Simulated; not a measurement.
A plane-wave run on ZnAg

The input, for the program (plane waves, PAW):

```yaml
crystal:
  lattice:
    - [3.158981, 0.0, 0.0]
    - [0.0, 3.158981, 0.0]
    - [0.0, 0.0, 3.158981]
  atoms:
    - { symbol: Ag, position: [0.0, 0.0, 0.0] }
    - { symbol: Zn, position: [0.5, 0.5, 0.5] }
  symmetry: { tolerance: 0.0003 }
kpoints:
  mp_grid: { grid: [11, 11, 11], shift: [0, 0, 0] }
  band_path:
    path:
      - [0.0, 0.0, 0.0]
      - [0.0, 0.5, 0.0]
      - [0.5, 0.5, 0.0]
      - [0.0, 0.0, 0.0]
      - [0.5, 0.5, 0.5]
      - [0.0, 0.5, 0.0]
      - [0.5, 0.5, 0.5]
      - [0.5, 0.5, 0.0]
    npoints: 8
magnetization:
  spin_polarized: false
scf:
  occupations: { method: fermi_dirac, width: 0.0525 }
  lower_state_search: "off"
  max_iter: 200
hamiltonian:
  pseudopotentials: { kind: paw }
  xc: pbe
basis:
  ecutwfc: 420
  fft_grid_basis: typed
output:
  forces: true
  stress: true
  eigenvalues: true
  bader: true
  populations: true
  elf: true
  write_potential: true
  volumetric_format: npy
  dos:
    e_range: [-12, 8]
    de: 0.05
    projected: { site_lists: { Ag: [Ag], Zn: [Zn] } }
checkpoint:
  read: saved_state
```

The saved state is an earlier solution for the same cell, perhaps on another mesh. 

Parts of the output:

```
Pseudopotentials: kind: paw
Pseudopotential: Ag, paw, valence charge 19, recommended cutoff 420 eV (normal), Ag.paw
Pseudopotential: Zn, paw, valence charge 12, recommended cutoff 420 eV (normal), Zn.paw
Functional definition: PBE
  exchange = pbe_x(kappa = kappa, mu = beta*pi^2/3)
  correlation = pbe_c(beta = beta)
Crystal: 2 atoms, lattice volume = 31.524 Å³
Basis set: ecut = 420 eV, 619 PW (Γ), exchange–correlation on 48×48×48 points (8 copies of the dense FFT grid, shifted against one another)
Bands: 20, of which v1, the nominal top of the filled ones, is band 16 counted from 1 (15 counted from 0)
Symmetry: 48 space group operations
Space group: Pm-3m (ITA 221), of the structure as read, at distance tolerance 9.5e-4 Å
k-points: 56 of 1331
Initial density: read from a saved state, or passed on in memory by an earlier SCF of this step, an earlier step, the calling program or the single point that the run made first
Functional: x = pbe(κ = 0.804, μ = 0.2195), c = pbe(β = 0.0667)
SCF iter   1: F=—  Δρ=1.56e-3  dr2=5.68e-4
SCF iter   2: F=—  Δρ=9.00e-4  dr2=9.09e-5
SCF iter   3: F=—  Δρ=3.38e-4  dr2=1.24e-5
SCF iter   4: F=—  Δρ=1.49e-4  dr2=4.42e-6
SCF iter   5: F=—  Δρ=4.23e-5  dr2=3.27e-7
SCF iter   6: F=-10909.6805 eV  Δρ=8.70e-6  dr2=1.34e-8
Free energy (F): -10909.6805 eV
Harris-Foulkes:  -10909.6805 eV  (|F-HF|=2.57e-9)
Internal energy: -10909.6751 eV  (E = F + TS)
E sigma→0 (E₀):  -10909.6778 eV
Entropy (-TS):   -0.0054 eV (-2.694 meV/atom)
Fermi energy:    14.9166 eV
--- Per-component energies (eV) ---
  E_band       = -193.6259
  E_kinetic    = 658.0539
  E_local      = -3768.4752  (includes V_loc(G=0)·N_el)
  E_nonlocal   = 691.1111
  E_hartree    = 1658.9674
  E_xc         = -322.7837
  E_vxc        = -287.8678  (∫ρ·V_xc dr)
  E_paw        = -5727.4384  (= ΣΔE_a)
  E_vpaw       = -804.3738  (= ΣTr[D̂ρ^β])
  E_aug_tail   =  0.0000  (compensation charges beyond the density's cutoff)
  E_ewald      = -4099.1101
  E_smearing   = -0.0054  (= −TS)
--- Stress (GPa, compression-positive) ---
        2.1818       0.0000       0.0000
        0.0000       2.1818       0.0000
        0.0000       0.0000       2.1818
  P = ⅓ Tr σ = 2.1818 GPa (21.818 kbar)
--- Löwdin populations: 2 sites ---
  site symbol       q [e]
     0     Ag     19.0974
     1     Zn     11.2326
  spilling = 0.0216 (of n_electrons = 31.0000)
--- Bader charges: 2 sites ---
  site symbol  charge [e]  shift [e]
     0     Ag     -0.2990     0.0021
     1     Zn      0.2990     0.0021
```

Origin: a known structure type with other elements, at an estimated volume, so it need not be a known compound.

Time and hardware: the run behind this (2 atoms in its input) took 12 s of wall time on one thread (processor not recorded). The program was a development build.
